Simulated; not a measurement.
Relaxed sheet of GdTeI:

```yaml
crystal:
  lattice:
    - [4.21488, 0.00000, 0.00000]
    - [-2.10744, 3.65019, 0.00000]
    - [0.00000, 0.00000, 32.00000]
  periodic: [true, true, false]
  atoms:
    - { symbol: Gd, position: [0.00000, 0.00000, 0.50397] }
    - { symbol: Te, position: [0.33333, 0.66667, 0.55896] }
    - { symbol: I, position: [0.33333, 0.66667, 0.43707] }
```

Level of theory: DFT PBE+D3(BJ), scalar-relativistic, plane waves, PAW. Plane waves to 420 eV, a k mesh through Γ of 9×9×1 on the computed 3-atom cell and Gaussian smearing (0.02 eV); collinear spin with starting moments 7.6 0.0 0.0 μB. No periodic images along c.

Atoms relax at each strain; gaps are the least on the k mesh and, where one was run, the band path; stress is positive in compression. Unstrained, the thickness is 3.900 Å; its gap was read on the k mesh alone and doesn't compare with the rows, so it is left out.

Under biaxial strain:

| strain (%) | ΔE (meV/cell) | σxx (N/m) | σyy (N/m) | gap | thickness (Å) |
| --- | --- | --- | --- | --- | --- |
| -4 | 80.3 | 2.26 | 2.26 | 0.98 eV | 4.004 |
| -2 | 19.3 | 1.04 | 1.04 | 1.05 eV | 3.953 |
| +2 | ? | ? | ? | ? | ? |
| +4 | 68.7 | -1.66 | -1.66 | 1.13 eV | 3.808 |
| +7 | 200.0 | -2.62 | -2.62 | 0.92 eV | 3.747 |

Q: Fill in the missing row.

A: ΔE (meV/cell): 17.7, σxx (N/m): -0.89, σyy (N/m): -0.89, gap: 1.17 eV, thickness (Å): 3.853.

The state reached may not be the lowest one. Spin-orbit coupling is left out, which matters for the bands of heavy elements. Without a Hubbard U the f levels lie too near the Fermi level, so gaps, band edges and the localisation of f electrons are unreliable. The sheet is a generated trial structure of the 1H type, which may not exist. Semilocal functionals without U can misjudge the magnetic state of such a slab.

The stresses at ±2 % give slopes of 48 (xx) and 48 N/m (yy), which are C11 + C12 and C22 + C12 of the sheet. The energy agrees: (ΔE₊ + ΔE₋)/(ε²·A) with A = 15.39 Å² is 97 N/m, against their sum of 97 N/m.

Wall times with 3 atoms in the input, where recorded: PBE+D3(BJ) cell relaxation, 59 s; PBE+D3(BJ) relaxation (5 runs), 94 s to 2 min each. They ran on 4 threads of Intel Xeon at 2.7 GHz. Launch command: `dft run input.yaml --threads 4 --pin off --max-ram 10240MiB --backend cpu --events-out ev --progress --plain --runs-dir out`. The times give a sense of scale, and aren't a controlled comparison. The hosts were shared, and the program was a development build.
